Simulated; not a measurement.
Input

```yaml
crystal:
  lattice:
    - [2.5015829223, 0.0, 0.0]
    - [-1.2507914611, 2.1664343604, 0.0]
    - [0.0, 0.0, 8.0758279531]
  atoms:
    - { symbol: Mn, position: [1.0, 1.0, 0.0] }
    - { symbol: Mn, position: [1.0, 1.0, 0.5] }
    - { symbol: Mn, position: [0.3333333333, 0.6666666667, 0.25] }
    - { symbol: Mn, position: [0.6666666667, 0.3333333333, 0.75] }
hamiltonian:
  xc: rpbe
  pseudopotentials:
    kind: paw
    paw:
      Mn: "pseudopotentials/Mn.paw"
basis:
  ecutwfc: 420
  fft_grid_basis: typed
kpoints:
  mp_grid: { grid: [19, 19, 5], shift: [0, 0, 0] }
magnetization:
  spin_polarized: false
scf:
  occupations: { method: fermi_dirac, width: 0.1 }
output:
  write_density: true
  write_potential: true
  elf: true
  volumetric_format: npy
```

Terminal output

```
Engine: dft, aarch64-unknown-linux-gnu
Pseudopotentials: kind: paw
Pseudopotential: Mn, paw, valence charge 15, recommended cutoff 420 eV (normal) 
Functional definition: RPBE
  parameter kappa = 0.804
  parameter beta = 0.06672455060314922
  exchange = rpbe_x(kappa = kappa, mu = beta*pi^2/3)
  correlation = pbe_c(beta = beta)
Crystal: 4 atoms, lattice volume = 43.767 Å³
Basis set: ecut = 420 eV, 849 PW (Γ)
Bands: 36, of which v1, the nominal top of the filled ones, is band 30 counted from 1 (29 counted from 0)
Symmetry: 24 space group operations
Space group: P63/mmc (ITA 194), of the structure as read, at distance tolerance 3.5e-5 Å
k-points: 120 of 1805
Non-local potential: Mn, projectors of the file, l = 0: 3, l = 1: 2, l = 2: 3, l = 3: 1
PAW form: soft (Blöchl's): semilocal exchange-correlation on the pseudo side does not see the compensation charge
PAW frozen core: Mn, regenerated for the run's functional, and the local potential with it (the file was generated under x = pbe(κ = 0.804, μ = 0.2195149727645171), c = pbe(β = 0.06672455060314922))
PAW one-centre angular grid: Mn, 590 points (default); XC on 64 Gauss nodes
Initial density: superposition of atomic densities (neutral atoms: chi_scale 0, normalization atom), corrected by the library's trained network
Initial wavefunctions: pseudopotential atomic-orbital guess
Functional: x = rpbe, c = pbe(β = 0.06672455060314922)
SCF iter   1: F=—  HF=-15613.598180 eV  |F-HF|=—  |Δ(HF+E_count)|=         —  Δρ=1.08e-2  dr2=1.93e-2  ethr=1.77e-3  ⟨swp⟩=5.2  Hψ=28150  notcnv=0  defer=2
automatic band count: the SCF goes on with 42 bands, as 36 were too few: the levels above may hold too much charge
SCF iter   2: F=—  HF=-15613.596732 eV  |F-HF|=—  |Δ(HF+E_count)|=   1.45e-3  Δρ=5.04e-3  dr2=6.35e-3  ethr=3.22e-5  ⟨swp⟩=1.9  Hψ=6602  notcnv=0  defer=33
SCF iter   3: F=—  HF=-15613.596651 eV  |F-HF|=—  |Δ(HF+E_count)|=   8.07e-5  Δρ=2.22e-3  dr2=1.02e-3  ethr=1.06e-5  ⟨swp⟩=1.1  Hψ=5041  notcnv=0  defer=33
SCF iter   4: F=—  HF=-15613.596720 eV  |F-HF|=—  |Δ(HF+E_count)|=   6.89e-5  Δρ=7.49e-4  dr2=1.10e-4  ethr=1.70e-6  ⟨swp⟩=2.0  Hψ=7176  notcnv=0  defer=33
SCF iter   5: F=—  HF=-15613.596702 eV  |F-HF|=—  |Δ(HF+E_count)|=   1.79e-5  Δρ=8.67e-5  dr2=1.63e-6  ethr=1.83e-7  ⟨swp⟩=2.6  Hψ=7163  notcnv=0  defer=33
SCF iter   6: F=—  HF=-15613.596705 eV  |F-HF|=—  |Δ(HF+E_count)|=   2.75e-6  Δρ=2.05e-5  dr2=1.50e-7  ethr=2.72e-9  ⟨swp⟩=2.4  Hψ=7846  notcnv=0  defer=33
SCF iter   7: F=-15613.596705 eV  HF=-15613.596705 eV  |F-HF|=3.22e-10  |Δ(HF+E_count)|=   1.00e-8  Δρ=1.39e-6  dr2=3.00e-10  ethr=1.67e-10  ⟨swp⟩=3.7  Hψ=10434  notcnv=0
SCF 1 converged in 7 iterations: F = -15613.596705 eV  dr2 = 3.00e-10
SCF converged after 7 iterations
Free energy (F): -15613.596705 eV
Harris-Foulkes:  -15613.596705 eV  (|F-HF|=3.22e-10)
Internal energy: -15613.416861 eV  (E = F + TS)
E sigma→0 (E₀):  -15613.506783 eV
Entropy (-TS):   -0.179843 eV (-44.961 meV/atom)
Fermi energy:    19.959000 eV
--- Per-component energies (eV) ---
  E_band       = -649.296619
  E_kinetic    = 1231.426871
  E_local      = -6319.618934  (includes V_loc(G=0)·N_el)
  E_nonlocal   = 941.918795
  E_hartree    = 2629.305588
  E_xc         = -462.780419
  E_vxc        = -592.353026  (∫ρ·V_xc dr)
  E_paw        = -5203.545709  (= ΣΔE_a)
  E_vpaw       = -1169.280481  (= ΣTr[D̂ρ^β])
  E_aug_tail   = -0.000034  (compensation charges beyond the density's cutoff)
  E_ewald      = -8429.924268
  E_core_change = -0.198751  (= ΣΔE_core)
  E_smearing   = -0.179843  (= −TS)
  E_closure    = -0.000000  (closes the sum)
  Σ components = -15613.596705   (vs F -15613.596705, Δ=0.00e0)
--- Band table (eV; the first three rows and the last of 120) ---
  k-point 0: bands = ["-59.4137", "-59.3476", "-59.3286", "-59.2617", "-28.3908", "-28.0567", "-27.9952", "-27.7581", "-27.7581", "-27.7104", "-27.7104", "-27.7053", "-27.7053", "-27.6573", "-27.6573", "-27.6502", "11.7195", "13.9995", "14.0284", "15.5339", "18.3463", "18.4030", "18.8019", "18.8019", "18.8204", "18.8204", "18.9770", "19.2108", "19.2108", "19.2781", "19.2781", "20.2094", "20.2094", "20.5546", "20.6521", "20.6521", "21.0818", "21.0818", "21.6339", "21.6339", "28.9857", "36.2512"]
  k-point 1: bands = ["-59.4101", "-59.3632", "-59.3129", "-59.2654", "-28.3733", "-28.1435", "-27.9073", "-27.7557", "-27.7557", "-27.7236", "-27.7236", "-27.6921", "-27.6921", "-27.6688", "-27.6597", "-27.6597", "11.8259", "13.2880", "14.6954", "15.5151", "18.4456", "18.4971", "18.8274", "18.8274", "18.8498", "18.8498", "18.9326", "19.1654", "19.1654", "19.2291", "19.2291", "20.2543", "20.2657", "20.2657", "20.6202", "20.6202", "21.1427", "21.1427", "21.5877", "21.5877", "29.4621", "34.3061"]
  k-point 2: bands = ["-59.3996", "-59.3833", "-59.2926", "-59.2761", "-28.3225", "-28.2431", "-27.8050", "-27.7486", "-27.7486", "-27.7375", "-27.7375", "-27.7223", "-27.6781", "-27.6781", "-27.6669", "-27.6669", "12.1391", "12.6394", "15.1831", "15.4280", "18.6363", "18.8095", "18.8876", "18.8923", "18.8923", "18.9142", "18.9142", "19.0838", "19.0838", "19.1223", "19.1223", "19.5692", "20.3937", "20.3937", "20.5270", "20.5270", "21.2926", "21.2926", "21.4614", "21.4614", "30.7015", "32.3885"]
  k-point 119: bands = ["-59.2462", "-59.2458", "-59.2255", "-59.2252", "-28.2196", "-28.2124", "-28.1857", "-28.1467", "-28.0885", "-28.0792", "-28.0373", "-28.0224", "-27.8605", "-27.8528", "-27.8279", "-27.7939", "16.6900", "16.7025", "17.0284", "17.0478", "17.2077", "17.2093", "17.2492", "17.3027", "18.3518", "18.4006", "18.4595", "18.4765", "19.8749", "19.8941", "20.5295", "20.5710", "21.3778", "21.4622", "21.6251", "21.6257", "26.0875", "26.3153", "27.5634", "27.5682", "28.0715", "28.4281"]
```

The run behind this (4 atoms in its input) took 6.3 s of wall time on 2 threads of Arm Neoverse V1. The host was shared, so the time is rough. The program was a development build.
